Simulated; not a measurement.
All-electron DFT: Hg

Cell: elemental Hg built from a simple cubic lattice (four-atom cell) and then distorted, expanded.

Method: DFT, PBE, all-electron full-potential LAPW, scalar-relativistic, point nucleus. 1×2×2 (shift 0.0, 0.5, 0.5 mesh steps) k-points (coarse, not zone-converged), Fermi–Dirac occupations at kT = 0.15 eV. For a metal, stress, forces and moments on so few k-points can be far from the converged ones. The run is spin-unpolarised. Atoms are numbered as listed.

```
Hg
1.0
    -6.29683    0.02593    6.29170
    -0.06952    3.08796    3.08930
    -3.25474    3.25083   -0.09336
Hg
4
Direct
  0.22499 0.46668 0.74680
  0.46714 0.97354 0.23198
  0.71139 0.46477 0.76238
  0.95654 0.94599 0.28013
```

Forces in eV/Å:
```
Hg1   0.043  0.020  0.016
Hg2  -0.019  0.112  0.027
Hg3   0.009 -0.081 -0.040
Hg4  -0.034 -0.051 -0.004
```

Stress xx yy zz yz xz xy in GPa, positive in compression: -4.95 9.40 -4.65 -0.53 -0.25 -0.67.

```yaml
Pressure: -0.07 GPa
Largest_force: 0.117 eV/Å
```
